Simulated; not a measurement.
All numbers below come from an electronic-structure code, DFT PBE, scalar-relativistic, plane waves, PAW. All cells share a 420 eV cutoff and Γ-centred k meshes spaced at most about 0.3 Å⁻¹ (about 0.25 or finer for metals, 2π included). Spin is collinear in cells that carry moments; the others ran without spin or lost their moments.

All energies are static (0 K, no zero-point motion).

Two relaxed structures of Na₂V₂Te₃:

A. (parallel moments up to 2.5 μB)

```
Na V Te
1.0
     4.87380    0.00000    0.00000
    -2.43690    4.22083    0.00000
     0.00000    0.00000   10.63654
Na V Te
2 2 3
Direct
  0.33333 0.66667 0.88921
  0.66667 0.33333 0.11079
  0.33333 0.66667 0.43826
  0.66667 0.33333 0.56174
  0.00000 0.00000 0.50000
  0.33333 0.66667 0.19550
  0.66667 0.33333 0.80450
```

B. (no moments)

```
Na V Te
1.0
     5.68310    0.00000    0.00000
     0.00000    5.68310    0.00000
     0.00000    0.00000    7.38111
Na V Te
2 2 3
Direct
  0.00000 0.50000 0.50000
  0.50000 0.00000 0.50000
  0.50000 0.50000 0.11849
  0.50000 0.50000 0.88151
  0.00000 0.50000 0.00000
  0.50000 0.00000 0.00000
  0.50000 0.50000 0.50000
```

Question: Which would you expect to be lower, and how large is the difference?

Answer: A is lower, by 55 meV/atom. A has space group P-3m1 (No. 164), 31.3 Å³/atom and no gap on its mesh; B has space group P4/mmm (No. 123), 34.1 Å³/atom and no gap. Counting Te atoms around Na and V (those within 1.25 times the shortest such distance or 1.15 times the sum of covalent radii; a plus sign parts nearer from farther groups), A has Na 3+1, V 1+3 and B has Na 2, V 5. Their magnetic states differ too, which can make part of the margin. The denser one is the lower, and pressure would at first widen the difference. Both come from invented guesses. The lowest form computed is the arrangement of A with opposed moments near 1.7 μB (P-3m1), 39 meV/atom below it.

These runs have no spin–orbit coupling, which can matter for Te. The magnetic state reached may not be the lowest. Cells relaxed within their symmetry can be saddle points. Some structure types and database cells were kept out of the candidates from the start, so a known form may be missing.
